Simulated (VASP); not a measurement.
Wanted: the native input for a VASP 6.6.1 run.

```
Task                   : single point
Functional             : PBEsol
Potentials or basis    : VASP PAW PBE potentials, release 64 (Ce, N)
Cutoff                 : 520 eV
k mesh                 : 7 × 7 × 7
Occupations            : gaussian, width 0.05 eV
Spin                   : non-collinear spin, typed start, spin-orbit coupling
Starting moments       : [[0.577, 0.577, 0.577], [0.0, 0.0, 0.0]] μB
Hubbard terms          : Ce f U = 3.0 eV
Dipole correction      : no
Further INCAR settings : ALGO = Normal; EDIFF = 1e-07; NBANDS = 29
```

The structure of CeN lies in POSCAR:

```
CeN
1.0
    0.0000000000      2.5055025500      2.5055025500
    2.5055025500      0.0000000000      2.5055025500
    2.5055025500      2.5055025500      0.0000000000
Ce N
1 1
Direct
    0.5000000000      0.5000000000      0.5000000000
    0.0000000000      0.0000000000      0.0000000000
```

The cell was built by a generator and isn't the measured one.

These files were run (other wordings do the same):

INCAR

```
PREC     = Accurate       # precision mode
ENCUT    = 520            # plane-wave cutoff, eV
EDIFF    = 1E-7           # SCF threshold, eV
ISMEAR   = 0              # smearing method
SIGMA    = 0.05           # smearing width, eV
LREAL    = F              # projectors in reciprocal space
LASPH    = T              # aspherical terms in the spheres
NELM     = 150            # most SCF steps
ALGO     = Normal         # electronic algorithm
ISIF     = 2              # what is computed and relaxed
LWAVE    = F              # write WAVECAR
LCHARG   = F              # write CHGCAR
MAGMOM   = 0.577 0.577 0.577 0 0 0 # initial moments
LORBIT   = 11             # projections on sites
LSORBIT  = T              # spin-orbit coupling
GGA_COMPAT= F            
LORBMOM  = T            
LMAXMIX  = 6              # l up to which the mixer works
LDAU     = T              # DFT+U
LDAUTYPE = 2            
LDAUL    = 3 -1           # shell
LDAUU    = 3 0            # U, eV
LDAUJ    = 0 0          
LDAUPRINT= 1            
GGA      = PS             # functional
NBANDS   = 29             # bands
```

KPOINTS

```
regular mesh
0
Gamma
  7 7 7
```

Potentials or basis: VASP PAW PBE potentials, release 64 (Ce, N).

The run is started by

```bash
$ cat potpaw_PBE.64/Ce/POTCAR potpaw_PBE.64/N/POTCAR > POTCAR
$ mpirun -np 1 vasp_ncl > vasp.out
```

Results of the run:

```yaml
Pressure: -1.4 GPa
Net_moment: 0.00 μB per cell
Valence_electrons_inside_the_program's_atomic_spheres: Ce 9.64; N 3.62
```

Caveat: the magnetic or orbital state may not be the lowest; the PAW data sets were made with another functional, which shifts forces and pressure a little.

It took 16 min on 1 thread of Intel(R) Xeon(R) Platinum 8488C (Sapphire Rapids) (shared host), peak memory 0.32 GiB.
